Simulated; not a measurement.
# Two states of NaFeF2

```yaml
crystal:
  lattice:
    - [3.02077, 0.00000, 0.00000]
    - [-1.48610, 2.73866, 0.00000]
    - [0.00000, 0.00000, 20.73916]
  atoms:
    - { symbol: Na, position: [0.98003, 0.06100, 0.40985] }
    - { symbol: Fe, position: [0.28749, 0.59334, 0.54628] }
    - { symbol: F, position: [0.92752, 0.89644, 0.59015] }
    - { symbol: F, position: [0.60065, 0.26582, 0.49827] }
```

Level: PBE, with U_eff = 6.64 eV on Fe d (all-electron-ortho-atomic projectors), dipole correction along c; 420 eV; 7×7×1 Γ-centred mesh; cold occupations (width 0.1593 eV); the program, fixed geometry.

State A: Fe2 up (collinear spin). State B: no moments (no spin polarisation).

**Question.** Which state is lower, and how do they differ?

**Answer.** State A is lower by 430.9 meV an atom at zero smearing; in free energy at this smearing B lies +430.2 meV an atom from A.

```json
{"state": "A", "free energy (meV/atom)": "0.0", "largest moment in a small sphere (μB)": "3.27", "net moment (μB/cell)": "3.82", "gap on mesh (eV)": "metal", "pressure (GPa)": "6.8", "largest force (eV/Å)": "1.88"}
{"state": "B", "free energy (meV/atom)": "430.2", "largest moment in a small sphere (μB)": "0.00", "net moment (μB/cell)": "0.00", "gap on mesh (eV)": "metal", "pressure (GPa)": "2.9", "largest force (eV/Å)": "1.14"}
```

Origin: a slab in vacuum, so it need not be a known compound. Caveats: the exchange-correlation potential is rough where the density is thin; another magnetic order, which this cell may not hold, can open a gap; the k mesh is coarse if the cell is a metal; atoms or cell far from equilibrium; wide smearing; stress is the mean over slab and vacuum; odd electron count without spin polarisation, so a magnetic state may lie lower.

Run times: of two timed runs behind this (inputs of 4 atoms), the shorter took 44 s of wall time and the longer 58 s, on one thread (processor not recorded). The program was a development build.
